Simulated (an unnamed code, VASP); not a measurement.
## Two plane-wave programs on TiO

The input INCAR:

```
  PREC = Accurate
  ENCUT = 520
  EDIFF = 1E-6
  ISMEAR = 0
  SIGMA = 0.05
  LREAL = F
  LASPH = T
  NELM = 80
  ALGO = Normal
  ISIF = 2
  LWAVE = F
  LCHARG = T
  LMAXMIX = 4
  LDAU = T
  LDAUTYPE = 2
  LDAUL = 2 -1
  LDAUU = 4 0
  LDAUJ = 0 0
  LDAUPRINT = 1
  METAGGA = R2SCAN
  LMIXTAU = T
  LELF = T
  LVHAR = T
```

File KPOINTS:

```
Automatic mesh
0
Gamma
  7 7 7
```

Contents of POSCAR:

```
TiO
1.0
    2.7083400800      0.0000000000      0.0000000000
    0.0000000000      2.7083400800      0.0000000000
    0.0000000000      0.0000000000      2.7083400800
Ti O
1 1
Direct
    0.0000000000      0.0000000000      0.0000000000
    0.5000000000      0.5000000000      0.5000000000
```

The input input.yaml:

```yaml
crystal:
  lattice:
    - [2.70834008, 0.0, 0.0]
    - [0.0, 2.70834008, 0.0]
    - [0.0, 0.0, 2.70834008]
  atoms:
    - { symbol: Ti, position: [0.0, 0.0, 0.0] }
    - { symbol: O, position: [0.5, 0.5, 0.5] }
hamiltonian:
  xc: r2scan
  pseudopotentials: { kind: paw }
  hubbard: { sites: [{ species: Ti, l: d, u_eff: 4.0 }] }
kpoints:
  mp_grid: { grid: [7, 7, 7] }
scf:
  occupations: { method: gaussian, width: 0.05 }
output:
  forces: true
  stress: true
  eigenvalues: true
```

The cell comes from a database or a generator and needn't be the stable form of this composition.

Alike in both runs: task single point; functional r2SCAN; k mesh 7 × 7 × 7; occupations gaussian, width 0.05 eV; no spin polarisation; Hubbard terms Ti d U = 4 eV.

```csv
,VASP,unnamed code
version,VASP 6.6.1,unnamed code
potentials or method,"VASP PAW PBE potentials, release 64 (Ti_sv, O)",unnamed-code PAW
plane-wave cutoff (eV),520,500
valence electrons in the cell,18,18
```

VASP gave:

| Quantity | Value |
| --- | --- |
| gap on the k mesh at the Fermi level (eV) | none |
| pressure (GPa) | -8.7 |

**Question.** What did the unnamed code give for the same quantities?

**Answer.** gap on the k mesh at the Fermi level (eV): none; pressure (GPa): -11.7.

The programs project onto different local orbitals, so the same U acts differently. A gap of «none» marks a metal or a gap that the smearing closes.

Caveats: U without spin polarisation on a metal has little footing; the PAW data sets were made with another functional, which shifts forces and pressure a little (VASP); the PAW data sets come from PBE, with cores solved anew for the run's functional, which leaves a small shift of forces and pressure (unnamed code).

Cost of the runs:

- unnamed code: 0.98 s of wall time on 2 threads of an Arm Neoverse V2, started by `dft run input.yaml --threads 2 --pin off --max-ram 5632MiB --backend cpu --events-out ev --progress --plain --runs-dir out`.

Each run was timed once on a shared host, so it is rough. A time includes anything else that the run computed. The unnamed code was a development build.
